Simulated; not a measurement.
## Se3O: from a trial structure to a relaxed crystal

These are results of an electronic-structure code, DFT PBE, scalar-relativistic, plane waves, PAW, not measurements. Cutoff 420 eV, Γ-centred k mesh, Gaussian smearing, collinear spin, first started from parallel moments.

Se3O was placed on the A15 structure type (Pm-3n, No. 223), with O in place of Si, Se in place of Cr, at a guessed volume.

```
Se O
1.0
     5.62623    0.00000    0.00000
     0.00000    5.62623    0.00000
     0.00000    0.00000    5.62623
Se O
6 2
Direct
  0.00000 0.50000 0.25000
  0.00000 0.50000 0.75000
  0.25000 0.00000 0.50000
  0.75000 0.00000 0.50000
  0.50000 0.75000 0.00000
  0.50000 0.25000 0.00000
  0.00000 0.00000 0.00000
  0.50000 0.50000 0.50000
```

Steps on the 4×4×4 mesh (8 atoms). 5 of 5 steps are shown, and the free energy counts from the last. Trial steps that were taken back and renewals of the plane-wave basis can be among the rows.

```csv
step,ΔF (meV/atom),V (Å³/atom),P (GPa)
1,151.2,22.26,-8.34
2,19.1,19.16,-4.11
3,5.4,16.88,3.16
4,-1.8,17.80,-0.20
5,0.0,17.80,-0.37
```

A final relaxation ran on a 8×8×8 mesh. The relaxed crystal, Pm-3n (No. 223):

```cif
data_structure
_symmetry_space_group_name_H-M 'Pm-3n'
_symmetry_Int_Tables_number 223
_cell_length_a 5.1862
_cell_length_b 5.1862
_cell_length_c 5.1862
_cell_angle_alpha 90.000
_cell_angle_beta 90.000
_cell_angle_gamma 90.000
_cell_volume 139.49
loop_
_atom_site_label
_atom_site_type_symbol
_atom_site_symmetry_multiplicity
_atom_site_Wyckoff_symbol
_atom_site_fract_x
_atom_site_fract_y
_atom_site_fract_z
_atom_site_occupancy
Se1 Se 6 c 0.00000 0.50000 0.25000 1
O1 O 2 a 0.00000 0.00000 0.00000 1
```

```yaml
Volume_per_atom: 17.44 Å³
Density: 6.02 g/cm³
Energy_over_the_elements: 1.03 eV/atom
Gap_on_the_8×8×8_mesh: 0 eV (a metal)
Net_moment_per_atom: 0.30 μB
Largest_site_moment: 0.93 μB
```

Energies over the elements count from the elements' standard structures at the same level (O₂ as a molecule), with no empirical corrections.

The final run used a 8×8×8 mesh on its 8-atom cell and 0.10 eV smearing. For metals, differences of a few meV/atom aren't resolved.

A structure relaxed within its symmetry needn't be a true minimum.

Cost: 3 runs of about 2.9 core-minutes in all, on Intel Xeon 6975P-C (Granite Rapids) (shared hosts).